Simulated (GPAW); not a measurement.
TiSi2:

```xyz
3
Lattice="4.3746 0.0000 0.0000 -2.1873 3.7885 0.0000 0.0000 0.0000 2.5610" Properties=species:S:1:pos:R:3 pbc="T T T"
Ti    0.0000    0.0000    0.0000
Si    0.0000    2.5257    1.2805
Si    2.1873    1.2628    1.2805
```

The cell was built by a generator and needn't be a form met in nature.

- Program: GPAW 26.7.0
- Task: relaxation of cell and atoms
- Functional: PBE
- Dispersion: D3M(BJ)
- Potentials or basis: GPAW PAW data sets (gpaw-data 1.2.1)
- Cutoff: 600 eV
- Basis: pw
- k mesh: 6 × 6 × 9
- Occupations: fermi-dirac, width 0.05 eV
- Spin: no spin polarisation

At the start: pressure -15.5 GPa; volume 14.15 Å³/atom.

How do energy, volume and symmetry change on relaxing?

Over 8 steps the energy falls by 80.4 meV/atom and the volume is 12.63 Å³/atom (-10.7 %); space group P6/mmm (No. 191, to 0.05 Å).

Step by step:
| step | energy change (eV) | largest force (eV/Å) | pressure (GPa) | volume (Å³) |
| --- | --- | --- | --- | --- |
| 1 | 0.0000 | 0.0000 | -15.47 | 42.45 |
| 2 | -0.0725 | 0.0000 | -13.38 | 41.62 |
| 3 | -0.2314 | 0.0000 | 3.31 | 37.26 |
| 4 | -0.2397 | 0.0000 | -0.28 | 37.98 |
| 5 | -0.2400 | 0.0000 | 0.03 | 37.91 |
| 6 | -0.2408 | 0.0000 | 0.38 | 37.83 |
| 7 | -0.2409 | 0.0000 | 0.19 | 37.86 |
| 8 | -0.2411 | 0.0000 | 0.02 | 37.89 |

Final structure:
```cif
data_structure
_symmetry_space_group_name_H-M 'P 1'
_symmetry_Int_Tables_number 1
_cell_length_a 4.1871
_cell_length_b 4.1871
_cell_length_c 2.4959
_cell_angle_alpha 90.000
_cell_angle_beta 90.000
_cell_angle_gamma 120.000
_cell_volume 37.89
loop_
_atom_site_label
_atom_site_type_symbol
_atom_site_fract_x
_atom_site_fract_y
_atom_site_fract_z
_atom_site_occupancy
Ti1 Ti 0.00000 0.00000 0.00000 1
Si1 Si 0.33333 0.66667 0.50000 1
Si2 Si 0.66667 0.33333 0.50000 1
```

Caveat: the real-space grid changes only in steps as the cell moves; pairwise dispersion overbinds metals, which lowers pressure and volume.

Time and hardware: the GPAW run behind this (3 atoms in its input) needed 2.1 min on one thread of Intel Xeon Platinum 8488C (Sapphire Rapids). The host was shared, so the time is rough.
